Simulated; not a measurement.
Computed with DFT PBE, scalar-relativistic, plane waves, PAW. All cells share a 420 eV cutoff and Γ-centred k meshes spaced at most about 0.3 Å⁻¹ (about 0.25 or finer for metals, 2π included). Spin is collinear in cells that carry moments; the others ran without spin or lost their moments.

Each guess is relaxed in cell and atoms at zero pressure, on a coarse mesh first where it starts far from rest and then on a converged one. The steps can't lower the symmetry of the start, but it can rise. Energies are static (0 K, no zero-point motion).

Two unrelaxed guesses for TePtS3:

A.

```yaml
crystal:
  lattice:
    - [5.27234, 0.00000, 0.00000]
    - [0.00000, 5.27234, 0.00000]
    - [0.00000, 0.00000, 5.27234]
  atoms:
    - { symbol: Te, position: [0.00000, 0.00000, 0.00000] }
    - { symbol: Pt, position: [0.50000, 0.50000, 0.50000] }
    - { symbol: S, position: [0.50000, 0.00000, 0.00000] }
    - { symbol: S, position: [0.00000, 0.50000, 0.00000] }
    - { symbol: S, position: [0.00000, 0.00000, 0.50000] }
```

B.

```yaml
crystal:
  lattice:
    - [4.60382, 0.00000, 0.00000]
    - [0.00000, 4.75234, 0.00000]
    - [0.00000, 0.00000, 5.00302]
  atoms:
    - { symbol: Te, position: [0.00000, 0.00000, 0.00000] }
    - { symbol: Pt, position: [0.50000, 0.50000, 0.50000] }
    - { symbol: S, position: [0.00000, 0.50000, 0.50000] }
    - { symbol: S, position: [0.50000, 0.50000, 0.00000] }
    - { symbol: S, position: [0.50000, 0.00000, 0.50000] }
```

Problem. Do they relax into the same structure? If not, which is lower?

Solution. No. B ends lower, by 0.80 eV/atom. A: Pm-3m at 29.3 Å³/atom → Pm-3m (cubic perovskite type) at 25.1 Å³/atom; B: Pmmm at 21.9 Å³/atom → Pm-3m (cubic perovskite type) at 20.9 Å³/atom. Counting S atoms around Pt and Te (those within 1.25 times the shortest such distance or 1.15 times the sum of covalent radii; the shortest distance is added where it is long for a bond), the end of A has Te 6, Pt 12 from 3.5 Å and the end of B has Te 12 from 3.3 Å, Pt 6. End of A. Conventional cell: a = 5.008 Å. Te is surrounded by 6 S at 2.50 Å; around Pt lie 12 S at 3.54 Å (long contacts); S has 2 Te at 2.50 Å, 4 Pt at 3.54 Å and 8 S at 3.54 Å. End of B. Conventional cell: a = 4.712 Å. Around Te lie 12 S at 3.33 Å; Pt has 6 S at 2.36 Å; S is surrounded by 2 Pt at 2.36 Å, 4 Te at 3.33 Å and 8 S at 3.33 Å.

Ends held by symmetry can be saddle points. Neither end is the lowest form computed: that has space group P4mm (No. 99) and lies 225 meV/atom below the better end. Even the lowest of the cells shown lies +0.45 eV/atom against the elements. Spin–orbit coupling, which can matter for Pt and Te, is left out. The magnetic state reached may not be the lowest. Some candidate types were left out of the draw beforehand, so a known form may be missing.
